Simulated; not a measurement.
## Relaxation: CrAgSe

input.yaml:

```yaml
crystal:
  lattice:
    - [3.578363, -0.042702, 0.002989]
    - [-1.795781, 1.179453, 7.098669]
    - [1.826163, -3.161435, -0.048852]
  atoms:
    - { symbol: Cr, position: [0.742153, 0.181223, 0.723476], spin: 3.0 }
    - { symbol: Ag, position: [0.268007, 0.818028, 0.272762] }
    - { symbol: Se, position: [0.990839, 0.991102, 0.98343] }
kpoints:
  mp_grid: { grid: [6, 3, 6], shift: [0.0, 0.5, 0.0] }
magnetization:
  spin_polarized: true
scf:
  occupations: { method: fermi_dirac, width: 0.0164 }
  lower_state_search: "off"
hamiltonian:
  pseudopotentials: { kind: paw }
  xc: r2scan
basis:
  ecutwfc: 500
  fft_grid_basis: typed
relax:
  max_steps: 40
  cell: { p_target: 0.0 }
output:
  forces: true
  stress: true
  eigenvalues: true
  bader: true
  populations: true
  elf: true
  write_potential: true
  volumetric_format: npy
  dos:
    e_range: [-12, 8]
    de: 0.05
    projected: { site_lists: { Ag: [Ag], Cr: [Cr], Se: [Se] } }
  write_density: true
checkpoint:
  read: saved_state
```

The command:

```bash
dft run input.yaml --threads 2 --pin off --max-ram 4096MiB --backend cpu --events-out ev --progress --plain --runs-dir out
```

Origin of the cell: a cell with a point defect, so it need not be a known compound.

The saved state is a converged single point of the same cell. Its moments changed on the way.

Steps («new basis» is an SCF on plane waves selected anew at the same cell):

| step | ΔF (meV/atom) | max force component (eV/Å) | P (GPa) | volume (Å³) | SCF iterations | step was |
| --- | --- | --- | --- | --- | --- | --- |
| 1 | 0.0 | 3.031 | 13.06 | 79.56 | 12 | accepted |
| 2 | -275.2 | 1.035 | 2.17 | 85.88 | 10 | accepted |
| 3 | -351.0 | 0.772 | -0.33 | 82.84 | 9 | accepted |
| 4 | -430.2 | 0.660 | -1.53 | 78.04 | 13 | accepted |
| 5 | -511.2 | 0.749 | -1.92 | 72.62 | 13 | accepted |
| 6 | -595.6 | 0.791 | -1.33 | 66.88 | 14 | accepted |
| 7 | -666.5 | 0.594 | -0.57 | 61.69 | 15 | accepted |
| 8 | -681.6 | 0.475 | 2.08 | 57.54 | 15 | accepted |
| 9 | -715.6 | 0.539 | 1.02 | 57.63 | 12 | accepted |
| 10 | -745.9 | 0.239 | 1.16 | 57.92 | 12 | accepted |
| 11 | -752.1 | 0.148 | 0.40 | 59.40 | 12 | accepted |
| 12 | -754.6 | 0.069 | 0.16 | 59.48 | 10 | accepted |
| 13 | -751.6 | 0.471 | 0.45 | 58.93 | 11 | rejected |
| 14 | -757.1 | 0.047 | -0.14 | 59.83 | 19 | accepted |
| 15 | -762.8 | 0.058 | -0.13 | 59.79 | 12 | accepted |
| 16 | -772.2 | 0.104 | -0.08 | 60.10 | 10 | accepted |
| 17 | -785.4 | 0.115 | 0.01 | 60.19 | 11 | accepted |
| 18 | -789.9 | 0.022 | 0.03 | 60.50 | 10 | accepted |
| 19 | -790.0 | 0.001 | 0.00 | 60.47 | 9 | accepted |
| 20 | -789.1 | 0.002 | -0.03 | 60.47 | 11 | new basis |
| 21 | -789.1 | 0.002 | -0.03 | 60.47 | 2 | accepted |
| 22 | -789.1 | 0.002 | 0.02 | 60.44 | 7 | accepted |
| 23 | -789.1 | 0.002 | 0.02 | 60.44 | 7 | new basis |

The starting structure.

Space group P1 (No. 1); the run's cell has a = 3.579 Å, b = 7.417 Å, c = 3.651 Å, α = 105.76°, β = 59.31°, γ = 104.08°. Shortest distances: Ag–Se 2.36 Å, Cr–Se 2.43 Å, Ag–Cr 3.23 Å, Cr–Cr 3.58 Å, Ag–Ag 3.58 Å, Se–Se 3.58 Å.

After:

Space group P3m1 (No. 156); the run's cell has a = 3.349 Å, b = 7.066 Å, c = 3.349 Å, α = 118.29°, β = 60.00°, γ = 103.73°. Shortest distances: Cr–Se 2.41 Å, Ag–Se 2.72 Å, Ag–Cr 2.82 Å, Cr–Cr 3.35 Å, Ag–Ag 3.35 Å, Se–Se 3.35 Å.

```xyz
3
Lattice="3.3490 0.0005 -0.0036 -1.6701 1.9339 6.5874 1.6749 -2.8676 -0.4361" Properties=species:S:1:pos:R:3 pbc="T T T"
Cr    3.3453   -1.5417    1.6323
Ag    0.0001    0.0627    3.9616
Se    3.3475   -0.3480    6.6468
```

* Free energy lowered by: 789.1 meV/atom
* Volume change: -24.03 %
* Final pressure: 0.02 GPa
* Relaxation steps listed: 23
* Formation energy (elements under the same functional, gases as molecules, uncorrected): -0.080 eV/atom
* Site moments at the end (small spheres, which read low): Cr1 +2.9 μB
* Total moment: 3.04 μB

Caveats: the k mesh is coarse if the cell is a metal; the magnetic state was chosen at the start cell and may not be the lowest after relaxing.

Time: 37 min on 2 threads of Arm Neoverse N1, with other jobs on the host, peak memory 0.81 GiB, from a saved density.
